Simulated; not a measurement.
Two free-standing sheets computed with a PAW code: LiCl (honeycomb monolayer, relaxed with r2SCAN, a = 3.947 Å); SnSe2 (1T monolayer, relaxed with r2SCAN, a = 3.835 Å). Levels count from the vacuum; they are Kohn-Sham or hybrid levels of free sheets, without interface dipoles, strain from stacking or quasiparticle shifts. Computed values alone, no measurements; non-magnetic cells, some hypothetical.

```json
{"level": "PBE", "LiCl valence top (eV)": "-7.32", "LiCl conduction bottom (eV)": "-1.36", "SnSe2 valence top (eV)": "-6.04", "SnSe2 conduction bottom (eV)": "-5.19"}
{"level": "r2SCAN", "LiCl valence top (eV)": "-7.68", "LiCl conduction bottom (eV)": "-0.88", "SnSe2 valence top (eV)": "-6.36", "SnSe2 conduction bottom (eV)": "-5.24"}
{"level": "HSE06", "LiCl valence top (eV)": "-8.29", "LiCl conduction bottom (eV)": "-1.10", "SnSe2 valence top (eV)": "-6.57", "SnSe2 conduction bottom (eV)": "-5.09"}
{"level": "PBE0", "LiCl valence top (eV)": "-8.70", "LiCl conduction bottom (eV)": "-0.80", "SnSe2 valence top (eV)": "-6.91", "SnSe2 conduction bottom (eV)": "-4.76"}
```

Task: Work out the band offsets of the pair with HSE06.

Result: Valence offset: -6.57 − (-8.29) = 1.72 eV, with SnSe2 on top. Conduction offset: |-1.10 − (-5.09)| = 3.99 eV, with SnSe2 lower.

Task: Which type of alignment is that, and where do carriers collect?

Result: Type I: both edges of SnSe2 lie inside the gap of LiCl, so electrons and holes collect in SnSe2. All levels in the table give this type.

Task: What is the lattice mismatch?

Result: (3.835 − 3.947)/3.947 = -2.8 %, so a stack forms a moiré pattern or strains both layers.

Task: Do the edges of SnSe2 straddle the water redox levels at pH 0, −4.44 and −5.67 eV?

Result: The conduction bottom, -5.09 eV, lies 0.65 eV below H⁺/H₂, and the valence top, -6.57 eV, 0.90 eV below O₂/H₂O: no.

Spin-orbit coupling is left out, which matters wherever the heavy atoms make up the band edges.

Where an edge lies off the special points, it is a point of the mesh or the k point where a search put PBE's edge or least direct gap, reused for the other functionals, whose own edges may lie a little apart; PBE's own value is read along its path and can be a few hundredths of an eV high.

The meshes of the hybrids are coarse, so their gaps aren't converged to the digits shown.

Wall-clock times with 2 to 3 atoms in the input: PBE band structure (2 runs), 4.4 to 11 s each on 2 threads; r2SCAN single point (2 runs), 7.7 to 20 s each on 2 threads; PBE relaxation (2 runs), 13 to 36 s each on one NVIDIA H100 GPU, with 2 threads; r2SCAN relaxation (2 runs), 12 to 46 s each on one NVIDIA H100 GPU, with 2 threads; HSE06 single point (2 runs), 31 to 75 s each on one NVIDIA H100 GPU, with 2 threads; PBE0 single point (2 runs), 28 s to 1.8 min each on one NVIDIA H100 GPU, with 2 threads. They ran on 2 threads of AMD EPYC 7R13 (Zen 3), plus one NVIDIA H100 GPU for 8 of the runs. This isn't a like-for-like benchmark. The hosts were shared, so the times are rough. The program was a development build.
